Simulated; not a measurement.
# EuS (Fm-3m): further runs, part 2 of 2

The steps go on from the part before.

**3. Single point, LDA+U, collinear spin, antiferromagnetic start (another cell of the same crystal, with 4 atoms)**

The input, input.yaml:

```yaml
crystal:
  lattice:
    - [2.97850187, 2.97850187, 5.95700374]
    - [2.97850187, -2.97850187, 0.0]
    - [2.97850187, 2.97850187, 0.0]
  atoms:
    - { symbol: Eu, position: [0.5, 0.0, 0.5], spin: 7.0 }
    - { symbol: Eu, position: [0.0, 0.5, 0.5], spin: -7.0 }
    - { symbol: S, position: [0.0, 0.0, 0.0] }
    - { symbol: S, position: [0.5, 0.5, 0.0] }
hamiltonian:
  xc: lda
  pseudopotentials: { kind: paw }
  hubbard: { sites: [{ species: Eu, l: f, u_eff: 5.0 }] }
magnetization:
  spin_polarized: true
kpoints:
  mp_grid: { grid: [6, 6, 6] }
scf:
  occupations: { method: gaussian, width: 0.05 }
output:
  forces: true
  stress: true
  eigenvalues: true
  write_density: true
  write_potential: true
  elf: true
  volumetric_format: npy
```

Potentials or basis: built-in PAW.

Started as:

```
$ dft run input.yaml --threads 2 --pin off --max-ram 5632MiB --backend cpu --events-out ev --progress --plain --runs-dir out
```

The program printed:

```text
Warning: RAYON_NUM_THREADS=2 ignored (pool sized by the plan → 2); use --threads N
Eu: projections on atomic orbitals take those of the free atom [Kr 4d10] 4f7 5s2 5p6 5d0 6s2, of charge +0.00 (hamiltonian.pseudopotentials.projection_atoms); the dataset's partial waves leave at most 1.0e-3 of an orbital's norm unspanned inside its sphere
S: projections on atomic orbitals take those of the free atom [Ne] 3s2 3p4, of charge +0.00 (hamiltonian.pseudopotentials.projection_atoms); the dataset's partial waves leave at most 1.6e-7 of an orbital's norm unspanned inside its sphere
Engine: dft, x86_64-unknown-linux-gnu
Pseudopotentials: kind: paw
Pseudopotential: Eu, paw, valence charge 17, recommended cutoff 420 eV (normal), Eu.paw
Pseudopotential: S, paw, valence charge 6, recommended cutoff 420 eV (normal), S.paw
Functional definition: SPW92
  exchange = slater_x
  correlation = pw_c
Crystal: 4 atoms, lattice volume = 105.695 Å³
Basis set: ecut = 420 eV, 2071 PW (Γ)
Bands: 39, of which v1, the nominal top of the filled ones, is band 23 counted from 1 (22 counted from 0)
Symmetry: 16 space group operations
Space group: P4/mmm (ITA 123), of the structure as read, at distance tolerance 4.7e-5 Å
Magnetic group: BNS 123.350 (UNI 1010), of the structure as read, at distance tolerance 4.7e-5 Å
k-points: 40 of 216
Non-local potential: Eu, projectors of the file, l = 0: 3, l = 1: 2, l = 2: 2, l = 3: 3
Non-local potential: S, projectors of the file, l = 0: 2, l = 1: 2, l = 2: 2
PAW form: soft (Blöchl's): semilocal exchange-correlation on the pseudo side does not see the compensation charge
PAW frozen core: Eu, regenerated for the run's functional, and the local potential with it (the file was generated under x = pbe(κ = 0.804, μ = 0.2195149727645171), c = pbe(β = 0.06672455060314922))
PAW frozen core: S, regenerated for the run's functional, and the local potential with it (the file was generated under x = pbe(κ = 0.804, μ = 0.2195149727645171), c = pbe(β = 0.06672455060314922))
PAW one-centre angular grid: Eu, 590 points (default); XC on 64 Gauss nodes
PAW one-centre angular grid: S, 110 points (default); XC on 64 Gauss nodes
Initial density: superposition of atomic densities (chi_scale 0.1, normalization cell)
Starting magnetic order: antiferromagnet; a translation exchanges its spin sublattices: spin-degenerate at every k-point
Initial wavefunctions: pseudopotential atomic-orbital guess
Functional: x = slater, c = lda
SCF iter   1: F=—  HF=-18875.867690 eV  |F-HF|=—  |Δ(HF+E_count)|=         —  Δρ=4.38e-2 (↑4.38e-2 ↓4.38e-2)  dr2=3.57e0  dr2_m=9.68e-1  M=-0.000 μB ∫|m|=13.766 μB  β_m=0.30  ethr=3.10e-3  ⟨swp⟩=6.0  Hψ=12511  notcnv=0  defer=57
preconditioner: auto → Resta (q_TF=auto, 2.375 Å⁻¹)  ε∞=4.0  [insulator: Δε(μ)=0.083 eV  Ē_g=13.511 eV  σ=0.050 eV  W_gap=0.53  n_scr=28 (ndim 8)  ℏωp=23.4 eV  f_vac=0.000  D(μ)=0.92/eV (n_scr^D=2)  ε∞_Penn≈4.0]
spin=Collinear: Resta preconditioning applied to the charge; magnetization (m = ρ↑ − ρ↓) channel mixes plain (no charge-response kernel on spin).
SCF iter   2: F=—  HF=-18876.554068 eV  |F-HF|=—  |Δ(HF+E_count)|=   6.86e-1  Δρ=2.72e-2 (↑2.71e-2 ↓2.72e-2)  dr2=1.28e0  dr2_m=4.19e-1  M=-0.001 μB ∫|m|=13.813 μB  β_m=0.48  ethr=3.10e-3  ⟨swp⟩=3.3  Hψ=6976  notcnv=0
SCF iter   3: F=—  HF=-18878.131230 eV  |F-HF|=—  |Δ(HF+E_count)|=    1.58e0  Δρ=1.27e-2 (↑1.27e-2 ↓1.25e-2)  dr2=3.63e-1  dr2_m=6.97e-2  M=0.000 μB ∫|m|=14.006 μB  β_m=0.60  ethr=2.79e-3  ⟨swp⟩=4.4  Hψ=7435  notcnv=0  defer=4
SCF iter   4: F=—  HF=-18878.640153 eV  |F-HF|=—  |Δ(HF+E_count)|=   5.09e-1  Δρ=2.38e-3 (↑2.38e-3 ↓2.37e-3)  dr2=1.93e-2  dr2_m=1.45e-3  M=0.000 μB ∫|m|=14.079 μB  β_m=0.67  ethr=7.89e-4  ⟨swp⟩=6.1  Hψ=8768  notcnv=0  defer=6
SCF iter   5: F=—  HF=-18878.632443 eV  |F-HF|=—  |Δ(HF+E_count)|=   7.71e-3  Δρ=9.00e-4 (↑8.37e-4 ↓9.00e-4)  dr2=3.05e-3  dr2_m=1.57e-4  M=0.000 μB ∫|m|=14.073 μB  β_m=0.83  ethr=4.20e-5  ⟨swp⟩=3.9  Hψ=5831  notcnv=0  defer=4
SCF iter   6: F=—  HF=-18878.636585 eV  |F-HF|=—  |Δ(HF+E_count)|=   4.14e-3  Δρ=8.21e-4 (↑8.21e-4 ↓4.44e-4)  dr2=1.26e-3  dr2_m=1.39e-4  M=-0.000 μB ∫|m|=14.061 μB  β_m=0.91  ethr=6.63e-6  ⟨swp⟩=2.8  Hψ=5898  notcnv=0  defer=1
SCF iter   7: F=—  HF=-18878.636774 eV  |F-HF|=—  |Δ(HF+E_count)|=   1.90e-4  Δρ=3.98e-4 (↑2.18e-4 ↓3.98e-4)  dr2=2.24e-4  dr2_m=4.10e-5  M=-0.000 μB ∫|m|=14.061 μB  β_m=0.69  ethr=2.74e-6  ⟨swp⟩=2.7  Hψ=6359  notcnv=0
SCF iter   8: F=—  HF=-18878.636648 eV  |F-HF|=—  |Δ(HF+E_count)|=   1.27e-4  Δρ=4.41e-5 (↑4.41e-5 ↓4.20e-5)  dr2=4.69e-6  dr2_m=1.13e-7  M=-0.000 μB ∫|m|=14.061 μB  β_m=0.80  ethr=4.86e-7  ⟨swp⟩=2.5  Hψ=6397  notcnv=0  defer=1
Initial density: handed on by an earlier stage of this run
iter 1 solved again at ethr=1.08e-8 eV; its pass at ethr=2.17e-6 eV (dr2=4.98e-6 eV) is discarded
SCF iter   1: F=—  HF=-18878.636661 eV  |F-HF|=—  |Δ(HF+E_count)|=         —  Δρ=8.81e-5 (↑8.81e-5 ↓7.86e-5)  dr2=1.55e-5  dr2_m=2.28e-6  M=-0.000 μB ∫|m|=14.060 μB  ethr=1.08e-8  ⟨swp⟩=3.5  Hψ=25651  notcnv=0
iteration 1: the SCF starts in the orbital order of the open f shells that the search before it chose, by its bands or by converging an SCF in each of two, with that order's moments; no other order was found more than 0.2 meV higher (one found slightly lower counts as degenerate)
preconditioner: auto → Resta (q_TF=auto, 2.375 Å⁻¹)  ε∞=4.2  [insulator: Δε(μ)=0.768 eV  Ē_g=13.034 eV  σ=0.050 eV  W_gap=1.00  n_scr=28 (ndim 8)  ℏωp=23.4 eV  f_vac=0.000  D(μ)=0.00/eV (n_scr^D=0)  ε∞_Penn≈4.2]
spin=Collinear: Resta preconditioning applied to the charge; magnetization (m = ρ↑ − ρ↓) channel mixes plain (no charge-response kernel on spin).
SCF iter   2: F=—  HF=-18878.636684 eV  |F-HF|=—  |Δ(HF+E_count)|=   2.23e-5  Δρ=1.62e-4 (↑1.62e-4 ↓1.35e-4)  dr2=5.83e-5  dr2_m=7.42e-6  M=0.000 μB ∫|m|=14.061 μB  β_m=0.30  ethr=1.08e-8  ⟨swp⟩=3.4  Hψ=7465  notcnv=0  defer=1
SCF iter   3: F=—  HF=-18878.636664 eV  |F-HF|=—  |Δ(HF+E_count)|=   1.97e-5  Δρ=3.30e-5 (↑3.30e-5 ↓2.97e-5)  dr2=4.54e-6  dr2_m=1.12e-7  M=0.000 μB ∫|m|=14.061 μB  β_m=0.33  ethr=1.08e-8  ⟨swp⟩=2.0  Hψ=5055  notcnv=0
SCF iter   4: F=—  HF=-18878.636663 eV  |F-HF|=—  |Δ(HF+E_count)|=   1.12e-6  Δρ=9.65e-6 (↑9.08e-6 ↓9.65e-6)  dr2=5.46e-7  dr2_m=1.47e-8  M=0.000 μB ∫|m|=14.060 μB  β_m=0.58  ethr=9.86e-9  ⟨swp⟩=2.5  Hψ=4313  notcnv=0
SCF iter   5: F=-18878.636662 eV  HF=-18878.636662 eV  |F-HF|=5.23e-9  |Δ(HF+E_count)|=   3.32e-7  Δρ=3.56e-6 (↑3.56e-6 ↓3.21e-6)  dr2=1.58e-8  dr2_m=6.37e-9  M=0.000 μB ∫|m|=14.060 μB  ethr=2.17e-10  ⟨swp⟩=10.9  Hψ=21817  notcnv=0
SCF 1 converged in 5 iterations: F = -18878.636662 eV  dr2 = 1.58e-8
SCF converged after 13 iterations (8 of them in the search for the orbital order of the open f shells)
Magnetization: 0.0000 μB (23.0000 up, 23.0000 down)
Absolute magnetization: 14.0603 μB (∫|ρ↑−ρ↓|, with the PAW one-centre terms)
Spin contamination: 7.0116 ħ² per cell (⟨S²⟩ above its minimum at these occupations)
Per-site moments (μB) at R_I (Å): [(6.842275094312799, 1.228632021375), (-6.842273782279347, 1.228632021375), (0.019916762498489466, 1.228632021375), (-0.019916739855255335, 1.228632021375)]
Free energy (F): -18878.636662 eV
Harris-Foulkes:  -18878.636662 eV  (|F-HF|=5.23e-9)
Internal energy: -18878.636662 eV  (E = F + TS)
E sigma→0 (E₀):  -18878.636662 eV
Fermi energy:    9.072741 eV
--- Per-component energies (eV) ---
  E_band       = -44.515404
  E_kinetic    = 916.218167
  E_local      = -4344.918332  (includes V_loc(G=0)·N_el)
  E_nonlocal   = 1031.292429
  E_hartree    = 1721.669651
  E_xc         = -543.524291
  E_vxc        = -580.055786  (∫ρ·V_xc dr)
  E_hubbard    = 0.255884  (on-site DFT+U / exact-exchange correction)
  E_vhub       = -34.381557  (the Hubbard potential's part of the band-sum identity)
  E_paw        = -13522.919580  (= ΣΔE_a)
  E_vpaw       = -476.008156  (= ΣTr[D̂ρ^β])
  E_aug_tail   = 0.000003  (compensation charges beyond the density's cutoff)
  E_ewald      = -4139.286767
  E_core_change = 2.576172  (= ΣΔE_core)
  E_smearing   = -0.000000  (= −TS)
  E_closure    = 0.000000  (closes the sum)
  Σ components = -18878.636662   (vs F -18878.636662, Δ=0.00e0)
--- Forces (eV/Å), atoms counted from 1 ---
  atom   1  Eu     0.00000000    -0.00000000    -0.00000000
  atom   2  Eu     0.00000000    -0.00000000     0.00000000
  atom   3  S      0.00000000    -0.00000000     0.00000000
  atom   4  S      0.00000000     0.00000000     0.00000000
  max |Σ_I F_I| component: 1.08e-28 eV/Å
--- Stress (GPa, compression-positive) ---
       -4.300011       0.000000       0.000000
        0.000000      -4.300011      -0.000000
        0.000000      -0.000000      -4.217863
  P = ⅓ Tr σ = -4.2726 GPa (-42.726 kbar)
--- Band table (eV; the first three rows and the last of 80) ---
  k-point 0 ↑: bands = ["-30.8463", "-27.8967", "-9.7905", "-9.7084", "-9.7084", "-7.5913", "-7.4912", "-7.4912", "-3.3458", "-2.9746", "6.2122", "6.7900", "6.7900", "7.0828", "7.2433", "7.2433", "7.9842", "8.0444", "8.2009", "8.2009", "8.5781", "8.6971", "8.6971", "9.4461", "10.9896", "11.4353", "11.4353", "11.4983", "12.3104", "12.3557", "13.5191", "13.7524", "15.1598", "15.4663", "15.4663", "16.6548", "16.7643", "17.4363", "17.4987"]
  k-point 1 ↑: bands = ["-30.8451", "-27.8951", "-9.7922", "-9.7618", "-9.7019", "-7.6104", "-7.5804", "-7.4828", "-3.1072", "-2.8285", "5.9644", "6.3639", "6.5409", "6.6622", "6.9137", "6.9932", "7.9866", "8.0333", "8.0876", "8.1358", "8.2744", "8.3437", "8.4237", "10.2916", "11.4654", "11.9050", "11.9555", "12.3125", "13.1958", "13.2129", "14.1536", "14.3471", "14.7471", "15.1053", "15.3680", "16.9371", "17.1580", "17.3712", "17.5005"]
  k-point 2 ↑: bands = ["-30.8427", "-27.8917", "-9.8700", "-9.8023", "-9.6891", "-7.7366", "-7.6245", "-7.4652", "-2.6400", "-2.5315", "5.1343", "5.2957", "6.2767", "6.3793", "6.4980", "6.5276", "7.9845", "7.9950", "8.0152", "8.0633", "8.0869", "8.1118", "8.1471", "11.8678", "12.1215", "13.0639", "13.1471", "13.7547", "13.9674", "14.5927", "14.6728", "15.0567", "15.2859", "15.7861", "16.2261", "16.8639", "17.0724", "17.3673", "17.3743"]
  k-point 39 ↓: bands = ["-30.8371", "-27.8838", "-9.8374", "-9.8374", "-9.7543", "-7.6657", "-7.6657", "-7.5638", "-2.9823", "-2.9669", "6.2049", "6.2049", "6.8360", "6.8941", "6.8941", "6.9373", "8.0222", "8.0222", "8.0720", "8.3262", "8.3262", "8.3397", "8.3429", "9.4634", "9.4634", "13.2386", "13.4113", "13.5717", "13.8561", "14.8859", "15.0518", "15.3665", "15.4360", "15.4360", "16.0167", "16.7379", "16.7379", "17.3823", "17.3823"]
Occupation matrices written to <dir>
```

rho_z.tsv:

```text
# z_ang	rho[e/angstrom^3]	rho_spin[e/angstrom^3]
# format = dft-planar-average/11
# lattice	2.978501870	2.978501870	5.957003740
# lattice	2.978501870	-2.978501870	0.000000000
# lattice	2.978501870	2.978501870	0.000000000
# sites	4
# site	63	2.978501870	2.978501870	2.978501870
# site	63	2.978501870	0.000000000	0.000000000
# site	16	0.000000000	0.000000000	0.000000000
# site	16	2.978501870	0.000000000	2.978501870
0.000000	2.755469e-1	-7.522898e-8
0.140408	2.763838e-1	-7.500731e-8
0.280816	2.771136e-1	-7.297221e-8
0.421224	2.740277e-1	-6.930483e-8
0.561632	2.650997e-1	-6.902028e-8
0.702040	2.528307e-1	-7.497338e-8
[... 22 lines left out ...]
3.931422	2.771136e-1	-7.297221e-8
4.071830	2.763838e-1	-7.500731e-8
```

v_z.tsv:

```text
# z_ang	v_es[eV]	v_tot_up[eV]	v_tot_dn[eV]
# format = dft-planar-average/11
# xc	lda
# density_cutoff_ev	1680
# datasets	Eu=:simpson_from_first_knot:soft:shift=-2155964	S=:simpson_from_first_knot:soft:shift=-1176600
# lattice	2.978501870	2.978501870	5.957003740
# lattice	2.978501870	-2.978501870	0.000000000
# lattice	2.978501870	2.978501870	0.000000000
# sites	4
# site	63	2.978501870	2.978501870	2.978501870
# site	63	2.978501870	0.000000000	0.000000000
# site	16	0.000000000	0.000000000	0.000000000
# site	16	2.978501870	0.000000000	2.978501870
0.000000	5.661542e0	-4.358301e0	-4.358303e0
0.140408	5.690373e0	-4.280776e0	-4.280778e0
0.280816	5.796680e0	-4.046441e0	-4.046443e0
0.421224	6.036524e0	-3.646113e0	-3.646115e0
0.561632	6.459049e0	-3.085726e0	-3.085728e0
0.702040	6.998185e0	-2.467119e0	-2.467121e0
[... 22 lines left out ...]
3.931422	5.796680e0	-4.046441e0	-4.046443e0
4.071830	5.690373e0	-4.280776e0	-4.280778e0
```

Wall time 23 s (2 threads of Intel Xeon Platinum 8488C (Sapphire Rapids), shared host); peak memory 0.65 GiB.

Results:

```
Free energy            : -18878.6367 eV
Pressure               : -4.3 GPa
Band gap on the k mesh : 0.75 eV
Net moment             : 0.00 μB per cell
Absolute moment        : 14.06 μB per cell
Site moments           : Eu +6.84, -6.84; S +0.02, -0.02 μB
```

Levels at points of the mesh, in eV from the valence-band top:
Spin up:
```tsv
k point	band 21	band 22	band 23	band 24	band 25	band 26
(0.00, 0.00, 0.00)	-0.12	0.00	0.00	0.75	2.29	2.74
(0.00, 0.00, -0.50)	-0.66	-0.62	-0.62	4.33	4.41	4.75
(0.00, -0.50, 0.00)	-0.58	-0.56	-0.52	3.45	4.05	4.05
(0.00, -0.50, -0.50)	-0.63	-0.62	-0.49	3.13	3.13	3.76
(-0.50, 0.00, 0.00)	-0.55	-0.11	-0.11	1.32	1.87	3.39
(-0.50, -0.50, -0.50)	-0.37	-0.36	-0.35	0.77	0.77	4.54
```
Spin down:
| k point | band 20 | band 21 | band 22 | band 23 | band 24 | band 25 | band 26 | band 27 |
| --- | --- | --- | --- | --- | --- | --- | --- | --- |
| (0.00, 0.00, 0.00) | -0.50 | -0.12 | 0.00 | 0.00 | 0.75 | 2.29 | 2.74 | 2.74 |
| (0.00, 0.00, -0.50) | -0.66 | -0.66 | -0.62 | -0.62 | 4.33 | 4.41 | 4.75 | 4.86 |
| (0.00, -0.50, 0.00) | -0.63 | -0.58 | -0.56 | -0.52 | 3.45 | 4.05 | 4.05 | 4.18 |
| (0.00, -0.50, -0.50) | -0.65 | -0.63 | -0.62 | -0.49 | 3.13 | 3.13 | 3.76 | 3.76 |
| (-0.50, 0.00, 0.00) | -0.66 | -0.55 | -0.11 | -0.11 | 1.32 | 1.87 | 3.39 | 3.87 |
| (-0.50, -0.50, -0.50) | -0.37 | -0.37 | -0.36 | -0.35 | 0.77 | 0.77 | 4.54 | 4.71 |

Eigenvalues of the final occupation matrices:
| site | spin | trace | eigenvalues |
| --- | --- | --- | --- |
| site 1 | 1 | 6.96 | 0.99 0.99 0.99 1.00 1.00 1.00 1.00 |
| site 1 | 2 | 0.02 | 0.00 0.00 0.00 0.00 0.00 0.00 0.00 |
| site 2 | 1 | 0.02 | 0.00 0.00 0.00 0.00 0.00 0.00 0.00 |
| site 2 | 2 | 6.96 | 0.99 0.99 0.99 1.00 1.00 1.00 1.00 |

Caveat: the magnetic or orbital state may not be the lowest; spin-orbit coupling is left out, which moves the levels of the heavy elements; the PAW data sets come from PBE, with cores solved anew for the run's functional, which leaves a small shift of forces and pressure.

**4. Single point, r2SCAN+U, collinear spin, antiferromagnetic start (another cell of the same crystal, with 4 atoms)**

input.yaml: that of step 3 with these lines changed.

```diff
@@ -11,5 +11,5 @@
 hamiltonian:
-  xc: lda
+  xc: r2scan
   pseudopotentials: { kind: paw }
-  hubbard: { sites: [{ species: Eu, l: f, u_eff: 5.0 }] }
+  hubbard: { sites: [{ species: Eu, l: f, u_eff: 4.0 }] }
 magnetization:
@@ -24,5 +24 @@
   eigenvalues: true
-  write_density: true
-  write_potential: true
-  elf: true
-  volumetric_format: npy
```

Started as:

```
$ dft run input.yaml --threads 2 --pin off --max-ram 5632MiB --backend cpu --events-out ev --progress --plain --runs-dir out
```

Wall time 21 s (2 threads of Intel Xeon Platinum 8488C (Sapphire Rapids), shared host); peak memory 1 GiB.

It converged, with:

```yaml
Free_energy: -19381.4965 eV
Pressure: 0.2 GPa
Band_gap_on_the_k_mesh: 0.92 eV
Net_moment: 0.00 μB per cell
Absolute_moment: 14.12 μB per cell
Site_moments: Eu +6.88, -6.88; S +0.03, -0.03 μB
```

Stress tensor (GPa, compression positive):
```
0.20 0.00 0.00
0.00 0.20 0.00
0.00 0.00 0.30
```

Levels at points of the mesh, in eV from the valence-band top:
Spin up:
```tsv
k point	band 19	band 20	band 21	band 22	band 23	band 24	band 25	band 26	band 27	band 28
(0.00, 0.00, 0.00)	-0.39	-0.39	-0.12	0.00	0.00	0.92	2.87	2.96	2.96	3.06
(0.00, 0.00, -0.50)	-0.53	-0.51	-0.51	-0.47	-0.46	4.58	4.71	4.99	5.10	5.34
(0.00, -0.50, 0.00)	-0.54	-0.48	-0.43	-0.42	-0.39	3.61	4.23	4.33	4.47	5.08
(0.00, -0.50, -0.50)	-0.50	-0.50	-0.47	-0.46	-0.37	3.29	3.29	4.05	4.05	5.26
(-0.50, 0.00, 0.00)	-0.50	-0.50	-0.42	-0.07	-0.07	1.46	2.15	3.80	4.05	4.52
(-0.50, -0.50, -0.50)	-0.46	-0.30	-0.30	-0.29	-0.27	0.95	0.95	4.83	5.13	5.24
```
Spin down:
```
              k point  band 20  band 21  band 22  band 23  band 24  band 25  band 26  band 27
   (0.00, 0.00, 0.00)    -0.39    -0.12     0.00     0.00     0.92     2.87     2.96     2.96
  (0.00, 0.00, -0.50)    -0.51    -0.51    -0.47    -0.46     4.58     4.71     4.99     5.10
  (0.00, -0.50, 0.00)    -0.48    -0.43    -0.42    -0.39     3.61     4.23     4.33     4.47
 (0.00, -0.50, -0.50)    -0.50    -0.47    -0.46    -0.37     3.29     3.29     4.05     4.05
  (-0.50, 0.00, 0.00)    -0.50    -0.42    -0.07    -0.07     1.46     2.15     3.80     4.05
(-0.50, -0.50, -0.50)    -0.30    -0.30    -0.29    -0.27     0.95     0.95     4.83     5.13
```

Eigenvalues of the final occupation matrices:
```tsv
site	spin	trace	eigenvalues
site 1	1	6.97	0.99 0.99 0.99 1.00 1.00 1.00 1.00
site 1	2	0.02	0.00 0.00 0.00 0.00 0.00 0.00 0.00
site 2	1	0.02	0.00 0.00 0.00 0.00 0.00 0.00 0.00
site 2	2	6.97	0.99 0.99 0.99 1.00 1.00 1.00 1.00
```

Caveat: the magnetic or orbital state may not be the lowest; spin-orbit coupling is left out, which moves the levels of the heavy elements; the PAW data sets come from PBE, with cores solved anew for the run's functional, which leaves a small shift of forces and pressure.

**5. Summary**

```csv
level,U,cutoff (eV),gap on the mesh (eV),pressure (GPa),moment (μB)
r2SCAN+U,Eu f U = 2 eV,500,0.32,-0.5,0.00
LDA+U,Eu f U = 5 eV,420,0.75,-4.3,0.00
r2SCAN+U,Eu f U = 4 eV,500,0.92,0.2,0.00
```

Alike in all rows: task single point; potentials or basis built-in PAW; spin collinear, antiferromagnetic start; cell another cell of the same crystal, with 4 atoms; k mesh 6 × 6 × 6; smearing gaussian 0.05 eV.

Caveats: the magnetic or orbital state may not be the lowest; spin-orbit coupling is left out, which moves the levels of the heavy elements; the PAW data sets come from PBE, with cores solved anew for the run's functional, which leaves a small shift of forces and pressure.

Total energies depend on the potentials used, so only differences within one code and one set of settings carry meaning.
